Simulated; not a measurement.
**A plane-wave run on NaCuAg**

input.yaml

```yaml
crystal:
  lattice:
    - [4.062038, 0.0, 0.0]
    - [0.0, 4.062038, 0.0]
    - [0.0, 0.0, 6.593856]
  atoms:
    - { symbol: Cu, position: [0.75, 0.25, 0.5] }
    - { symbol: Cu, position: [0.25, 0.75, 0.5] }
    - { symbol: Na, position: [0.25, 0.25, 0.166] }
    - { symbol: Na, position: [0.75, 0.75, 0.834] }
    - { symbol: Ag, position: [0.25, 0.25, 0.723] }
    - { symbol: Ag, position: [0.75, 0.75, 0.277] }
  symmetry: { tolerance: 0.0003 }
kpoints:
  mp_grid: { grid: [7, 7, 5], shift: [0, 0, 0] }
  band_path:
    path:
      - [0.0, 0.0, 0.0]
      - [0.0, 0.5, 0.0]
      - [0.5, 0.5, 0.0]
      - [0.0, 0.0, 0.0]
      - [0.0, 0.0, 0.5]
      - [0.0, 0.5, 0.5]
      - [0.5, 0.5, 0.5]
      - [0.0, 0.0, 0.5]
      - [0.0, 0.5, 0.0]
      - [0.0, 0.5, 0.5]
      - [0.5, 0.5, 0.0]
    npoints: 6
magnetization:
  noncollinear: true
  spin_orbit: true
scf:
  occupations: { method: gaussian, width: 0.1747 }
  lower_state_search: "off"
  max_iter: 200
hamiltonian:
  pseudopotentials: { kind: paw_fr }
  xc: r2scan
basis:
  ecutwfc: 500
  fft_grid_basis: typed
output:
  forces: true
  stress: true
  eigenvalues: true
  bader: true
  populations: true
  elf: true
  write_potential: true
  volumetric_format: npy
  dos:
    e_range: [-12, 8]
    de: 0.05
    projected: { site_lists: { Ag: [Ag], Cu: [Cu], Na: [Na] } }
    method: { smearing: { sigma: 0.1, scheme: gaussian } }
checkpoint:
  read: saved_state
```

The run starts from an earlier solution of this cell. The state carries no moments; the state need not be the lowest.

Parts of the output:

```
Magnetization: |M| = 0.0000 μB,  M = (+0.0000, +0.0000, +0.0000) μB
Absolute magnetization: 0.0000 μB (∫|m|)
  site 0: m = (+0.0000, +0.0000, +0.0000) μB, |m| = 0.0000 μB  (R = 1.03 Å)
  site 1: m = (+0.0000, +0.0000, +0.0000) μB, |m| = 0.0000 μB  (R = 1.03 Å)
  site 2: m = (+0.0000, +0.0000, +0.0000) μB, |m| = 0.0000 μB  (R = 1.20 Å)
  site 3: m = (+0.0000, +0.0000, +0.0000) μB, |m| = 0.0000 μB  (R = 1.20 Å)
  site 4: m = (+0.0000, +0.0000, +0.0000) μB, |m| = 0.0000 μB  (R = 1.03 Å)
  site 5: m = (+0.0000, +0.0000, +0.0000) μB, |m| = 0.0000 μB  (R = 1.03 Å)
Free energy (F): -31427.3306 eV
Harris-Foulkes:  -31427.3306 eV  (|F-HF|=2.85e-8)
Internal energy: -31427.3017 eV  (E = F + TS)
E sigma→0 (E₀):  -31427.3161 eV
Entropy (-TS):   -0.0289 eV (-4.810 meV/atom)
Fermi energy:    10.4208 eV
--- Forces (eV/Å), atoms counted from 1 ---
  atom   1  Cu     0.0000     0.0000     0.0000
  atom   2  Cu     0.0000     0.0000     0.0000
  atom   3  Na     0.0000     0.0000    -0.0723
  atom   4  Na     0.0000     0.0000     0.0723
  atom   5  Ag     0.0000     0.0000     0.3900
  atom   6  Ag     0.0000     0.0000    -0.3900
--- Stress (GPa, compression-positive) ---
        4.3929       0.0000       0.0000
        0.0000       4.3929       0.0000
        0.0000       0.0000       6.2058
  P = ⅓ Tr σ = 4.9972 GPa (49.972 kbar)
--- Bader charges: 6 sites ---
  site symbol  charge [e]  shift [e]  m_x [muB]  m_y [muB]  m_z [muB]
     0     Cu     -0.0760     0.0024     0.0000     0.0000     0.0000
     1     Cu     -0.0759     0.0024     0.0000     0.0000     0.0000
     2     Na      0.7632     0.0000     0.0000     0.0000     0.0000
     3     Na      0.7632     0.0000     0.0000     0.0000     0.0000
     4     Ag     -0.6872     0.0024     0.0000     0.0000     0.0000
     5     Ag     -0.6872     0.0024     0.0000     0.0000     0.0000
```

Origin: a known structure type with other elements, at an estimated volume, so it need not be a known compound. Caveats: wide smearing.

Time and hardware: the run behind this (6 atoms in its input) needed 3.8 min of wall time on 2 threads (processor not recorded). The program was a development build.
